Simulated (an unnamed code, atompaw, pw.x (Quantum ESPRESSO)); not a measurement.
# Equation-of-state test of one PAW (atompaw) potential (V (Z = 23))

* Element: vanadium
* Generator: atompaw 4.2.0.5
* Type: PAW
* Functional: PBE
* Relativity: scalar-relativistic
* Frozen core: [Ar]
* Valence charge: 5
* Reference configuration: 3d3 4s1.75 4p0.25
* Partial waves: 4s (bound): rc 2.90 bohr; 4s channel at 1.2 Ry: rc 3.00 bohr; 4p (bound): rc 3.00 bohr; 4p channel at 0.45 Ry: rc 3.00 bohr; 3d (bound): rc 2.30 bohr; 3d channel at 2.05 Ry: rc 2.30 bohr
* Local potential: bessel scheme, radius 2.40 bohr
* Core correction: smooth core density matched at 1.90 bohr
* Augmentation charge: sinc compensation charge, radius 2.55 bohr; PAW radius 3.00 bohr; waves and projectors: custom rrkj vanderbiltortho

Atomic tests: cutoffs needed: 18 Ry and 25 Ry (the cutoffs (Ry, on a coarse ladder) from which the occupation-weighted sum of valence levels, in a spherical-Bessel basis at the reference potential, stays within 10 and 1 mRy of its value at 400 Ry); ghost test: no extra level below or beside the all-electron valence levels (s, p, d, f tested) (spherical-Bessel basis up to 400 Ry, 20 bohr box); lowest eigenvalue of the overlap operator: 0.45 (s channel).

Crystal test: bcc V in pw.x 7.5, no spin, 15³ k-points, Fermi–Dirac smearing 0.01 Ry, cutoffs 40/400 Ry. The reference is all-electron LAPW (unnamed code) with the same functional, mesh and smearing; V0 and B0 come from Birch–Murnaghan fits to the pressures at five volumes. Errors are pseudo minus all-electron; Δ is the rms difference of the E(V) curves that follow from these fits, minima aligned, over ±6 % about the mean V0. Mesh and smearing are coarse, so the numbers serve the comparison and aren't converged zero-temperature values; the lattice is a test structure that the element need not adopt.

| V (Å³/atom) | P all-electron (GPa) | P pseudo (GPa) |
| --- | --- | --- |
| 12.758 | 11.27 | 17.80 |
| 13.093 | 5.78 | 11.66 |
| 13.429 | 0.92 | 6.18 |
| 13.765 | -3.39 | 1.39 |
| 14.100 | -7.21 | -2.88 |

All-electron: a0 = 3.000 Å (V0 = 13.50 Å³/atom), B0 = 179.4 GPa.

Pseudopotential: mean pressure error (GPa): +5.36; a0 (Å): 3.027; a0 error (%): +0.91; B0 error (%): +0.3; Δ (meV/atom): 14.7. The largest radius (3.00 bohr) exceeds half the bond length (2.45 bohr), so the spheres overlap, which is one possible source of error among others. This is a poor potential for the solid.

At the middle volume, how do free energy and pressure move when the wave cutoff is lowered (ecutrho held at 400 Ry)?

```
cutoff (Ry)  shift of F (meV/atom)  shift of P (GPa)
         18                 +105.6             -8.43
         24                  +19.6             +0.10
         32                   +3.5             -0.33
```

The run at the middle volume (120 k-points, 6 iterations) took about 4 s on one core of a shared host (Intel(R) Xeon(R) 6975P-C, 192 threads, 378 GiB, load 24).
